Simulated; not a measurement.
# Na2HgH4, before and after

The guess for Na2HgH4 was made by a generator: perovskite family, T-prime layers (I4/mmm, No. 139) (A site Na; B site Hg; X site H). Its size is a rough estimate.

start.xyz

```xyz
7
Lattice="-2.3265 2.3265 5.0753 2.3265 -2.3265 5.0753 2.3265 2.3265 -5.0753" Properties=species:S:1:pos:R:3 pbc="T T T"
Na    0.0000    0.0000    6.5344
Na    0.0000    0.0000    3.6161
Hg    0.0000    0.0000    0.0000
H     2.3265    0.0000    0.0000
H     0.0000    2.3265    0.0000
H     2.3265    0.0000    2.5376
H     0.0000    2.3265    2.5376
```

Computed with an electronic-structure code, DFT PBE, scalar-relativistic, plane waves, PAW. Cutoff 420 eV, Gaussian smearing, Γ-centred meshes. Cell and atoms relax first on a coarse mesh and then on a finer one. In between, the cell is made exact in the group found at 0.06 Å. In metals the finer mesh still leaves noise of several meV/atom or more. The steps can't lower the symmetry of their start. No spin polarisation.

end.xyz

```xyz
7
Lattice="-2.0010 2.0010 6.0943 2.0010 -2.0010 6.0943 2.0010 2.0010 -6.0943" Properties=species:S:1:pos:R:3 pbc="T T T"
Na    0.0000    0.0000    8.2213
Na    0.0000    0.0000    3.9672
Hg    0.0000    0.0000    0.0000
H     2.0010    0.0000    0.0000
H     0.0000    2.0010    0.0000
H     2.0010    0.0000    3.0471
H     0.0000    2.0010    3.0471
```

The symmetry stays I4/mmm (No. 139). The volume per atom shrinks by 11.2 %, from 15.7 to 13.9 Å³. The shortest distance goes from 2.33 Å (Hg–H) to 2.00 Å (Hg–H). The ratio c/a of the conventional cell changes by a factor of 1.40. The energy falls by about 0.22 eV/atom (the start's value is from the coarse mesh).

* Volume per atom: 13.94 Å³
* Density: 4.26 g/cm³
* Energy over the elements: +0.17 eV/atom
* Gap on the 14×14×14 mesh of the 7-atom cell: 0 eV (a metal)

The zero of energy is the elements' standard structures at the same level (H₂ as a molecule); no fitted shifts are applied. The references include crystalline Hg. The separate elements lie lower, so it is unstable against them.

The last run used Gaussian smearing of 0.10 eV. Spin–orbit coupling, which can matter for Hg, is left out. With hydrogen, zero-point motion can shift formation energies by some tens of meV/atom. A structure relaxed within its symmetry needn't be a true minimum. In all, the 3 runs took 3.6 min on 1 thread of Arm Neoverse V1, on a shared host.
